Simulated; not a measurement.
Level of theory: DFT PBE, scalar-relativistic, plane waves, PAW, and for the lanthanide a 4f-in-core norm-conserving potential. Settings: cutoff 690 eV, Γ-centred meshes spaced at most about 0.3 Å⁻¹, and about 0.25 Å⁻¹ or finer for metals (2π included), Gaussian smearing. No spin polarisation.

All energies are static (0 K, no zero-point motion).

Two relaxed structures of TbC₄:

1.

```
Tb C
1.0
     2.67313    0.00000    0.00000
    -1.33656    2.31500    0.00000
     0.00000    0.00000    8.20665
Tb C
1 4
Direct
  0.00000 0.00000 0.00000
  0.33333 0.66667 0.73277
  0.33333 0.66667 0.26723
  0.66667 0.33333 0.26723
  0.66667 0.33333 0.73277
```

2.

```
Tb C
1.0
    -3.46215    3.46215    1.32422
     3.46215   -3.46215    1.32422
     3.46215    3.46215   -1.32422
Tb C
1 4
Cartesian
  0.0000 0.0000 0.0000
  1.5755 1.5755 1.3242
  1.8866 1.8866 0.0000
  1.5755 -1.5755 1.3242
  -1.5755 1.5755 1.3242
```

Question: Which would you expect to be lower, and how large is the difference?

Answer: Cell 2 is lower, by 167 meV/atom. Cell 1 has space group P6/mmm (No. 191), 10.2 Å³/atom and no gap on its mesh; cell 2 has space group I4/mmm (No. 139), 12.7 Å³/atom and no gap. Counting C atoms around Tb (those within 1.25 times the shortest such distance or 1.15 times the sum of covalent radii, 1.27 where that leaves under three), cell 1 and cell 2 both have Tb 12. Cell 1 holds C–C nets (shortest 1.54 Å); cell 2 holds C–C chains (shortest 1.40 Å). Even the lower one lies +0.47 eV/atom against the reference forms of the elements (uncorrected), so neither is stable at this level. Both come from invented guesses.

In P6/mmm, I4/mmm an odd number of valence electrons (the lanthanide is held trivalent, its 4f shell in the core) allows no gap without spin; another valence of the lanthanide, a larger cell or a magnetic state could open one. Cells relaxed within their symmetry can be saddle points.

The lanthanide is trivalent by construction, without f bands, f moments or other valences.
